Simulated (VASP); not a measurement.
# Settings for NCl: zero-field splitting by spin-spin coupling

NCl, molecule in box, 2 atoms in the cell. PBE, spin-spin zero-field splitting; PAW potentials N, Cl (PBE set). VASP 6.6.1.

Wanted: D within 1 %.

Spin moment (muB): 2.

The series start from PRECFOCK: Accurate; Cutoff (eV): 430; Vacuum (Å): 8. Each series keeps the choices made before it, and each single choice may use up half of a tolerance. Times cover all steps of a run.

## PRECFOCK

| PRECFOCK | D (MHz) |
|---|---|
| Accurate | 4.3e4 |
| Normal | 4.3e4 |
| Fast | 4.343e4 |

Chosen: Accurate.

## Cutoff (eV)

| Cutoff (eV) | D (MHz) |
|---|---|
| 300 | 4.119e4 |
| 360 | 4.253e4 |
| 430 | 4.3e4 |
| 520 | 4.307e4 |
| 700 (reference) | 4.314e4 |

Chosen: 430, the loosest value from which every tighter one stays within half of the tolerance.

## Vacuum (Å)

| Vacuum (Å) | D (MHz) |
|---|---|
| 6 | 4.327e4 |
| 8 | 4.3e4 |
| 10 | 4.293e4 |
| 12 | 4.291e4 |
| 15 (reference) | 4.29e4 |

Chosen: 8.

## All choices together

| Input | D (MHz) |
|---|---|
| default cutoff and precision without LASPH, at the starting vacuum (naive) | 4.315e4 |
| chosen settings | 4.3e4 |
| reference settings throughout | 4.305e4 |

The tolerance is met.

The naive input against the chosen one: PREC left to the program instead of Accurate; ENCUT left to the program instead of 430; LASPH left to the program instead of yes.

## The input

INCAR.step1:
```
SYSTEM = NCl
ALGO = Normal
EDIFF = 1E-6
EDIFFG = -0.01
ENCUT = 430
GGA = PE
IBRION = 2
ISMEAR = 0
ISPIN = 2
ISYM = 0
LASPH = .TRUE.
LCHARG = .FALSE.
LMAXMIX = 4
LORBIT = 11
LREAL = .FALSE.
LWAVE = .TRUE.
MAGMOM = 1 1
NBANDS = 12
NELM = 200
NSW = 40
NUPDOWN = 2
PREC = Accurate
SIGMA = 0.01
```

INCAR.step2, as INCAR.step1 but for:
```
- EDIFF = 1E-6
- EDIFFG = -0.01
- IBRION = 2
- ISYM = 0
- LWAVE = .TRUE.
- NSW = 40
+ EDIFF = 1E-7
+ ISTART = 1
+ ISYM = 3
+ LDMATRIX = .TRUE.
+ LWAVE = .FALSE.
+ PRECFOCK = Accurate
```

KPOINTS:
```
k-points
0
Gamma
  1 1 1
```

POSCAR.step1:
```
NCl
1.0
    8.0000000000      0.0000000000      0.0000000000
    0.0000000000      8.3000000000      0.0000000000
    0.0000000000      0.0000000000     10.2200000000
N Cl
1 1
Direct
    0.5000000000      0.5000000000      0.4207436400
    0.5000000000      0.5000000000      0.5792563600
```

Commands (each step's output is kept before the next begins):
```
cat potpaw_PBE.64/N/POTCAR potpaw_PBE.64/Cl/POTCAR > POTCAR
cp INCAR.step1 INCAR
cp POSCAR.step1 POSCAR
mpirun -np 4 vasp_std > vasp.out
cp CONTCAR POSCAR
cp INCAR.step2 INCAR
mpirun -np 4 vasp_std > vasp.out
```

The naive input happens to agree within the tolerance here, in 27 s.

Limits: The spin-orbit part of D isn't included, and with heavy atoms it is far larger than this; images across the vacuum add a share that falls as the box grows.

The chosen input took VASP 6.6.1 42 s on 4 cores (AMD EPYC 7R43 (Zen 3)), a shared host.
